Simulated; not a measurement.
## EuAs (WC-type structure)

Computed with an electronic-structure code (plane waves, PAW, 420 eV cutoff): PBE, scalar-relativistic, collinear spin, 10×10×10 k-mesh, Gaussian smearing of 0.05 eV; PAW files: the program's generated set soft_2.

```yaml
crystal:
  lattice:
    - [4.39087, 0.00000, 0.00000]
    - [-2.19543, 3.80260, 0.00000]
    - [0.00000, 0.00000, 3.49627]
  atoms:
    - { symbol: Eu, position: [0.00000, 0.00000, 0.00000] }
    - { symbol: As, position: [0.66667, 0.33333, 0.50000] }
```

The start was a prototype's sites filled with these elements. The Crystallography Open Database lists the compound in space group P-62m, so this is a trial structure.

Magnetic state: ferromagnetic, site spin moments Eu 6.59; As -0.10 μB.

The run above is the reference. The same cell was run again with other input settings; several of them aren't fit for production, so the rows show the settings' effect and aren't properties of the material.

| keys changed | outcome | ΔE (meV/atom) | P (GPa) | gap on the mesh (eV) | cell moment (μB) | largest force component (eV/Å) | SCF iterations | rough core-seconds | new warnings |
| --- | --- | --- | --- | --- | --- | --- | --- | --- | --- |
| none (reference) | converged | 0.0 | 0.0 | metal | 6.60 | 0.000 | – | – | – |
| scf.occupations.method: "gaussian" → "fermi_dirac" | converged | -0.3 | 0.0 | metal | 6.60 | 0.000 | 14 | 40 | given moment on shells |
| accuracy: "high" | converged | 0.0 | 0.0 | metal | 6.60 | 0.000 | 16 | 50 | given moment on shells |

ΔE is the energy with the smearing extrapolated to zero. It is left out where the change alters the Hamiltonian or the spin treatment. The varied runs start from atomic densities (corrected by the program's trained start where that serves), with the default search for lower states unless a row changes it, while the reference went on from a saved state, so a magnet may end in another state whatever the setting.

Question: What happens with these changes: scf.algorithm: "density_mixing"; scf.n_extra_bands: 16; scf.occupations.method: "gaussian" → "fermi_dirac"; scf.occupations.width: 0.05 → 0.1?

Answer: outcome converged, ΔE (meV/atom) -2.9, P (GPa) 0.1, gap on the mesh (eV) metal, cell moment (μB) 6.60, largest force component (eV/Å) 0.000, SCF iterations 14, rough core-seconds 50, new warnings given moment on shells.

3 further runs (cut off, refused for memory, with changed atoms or starts, or in doubt) are left out.

Of the reference: Without a U the 4f levels of Eu lie too near the Fermi level, so their share of the states there, and what hangs on it, is overstated. Scalar-relativistic only: spin–orbit splittings of the heavy atoms' levels are missing. Site moments are of spin, integrated over atomic spheres. For an f⁶ shell, the formal count of Eu here, Hund's rules give L = S = 3 and J = 0, a non-magnetic ion. Spin-polarised DFT, with or without U, favours a large spin moment instead, a known failure, so moments and magnetic energies here aren't predictions.

Hardware used for the timed runs behind this: 2 threads of Arm Neoverse V2. The hosts were shared, and the program was a development build.
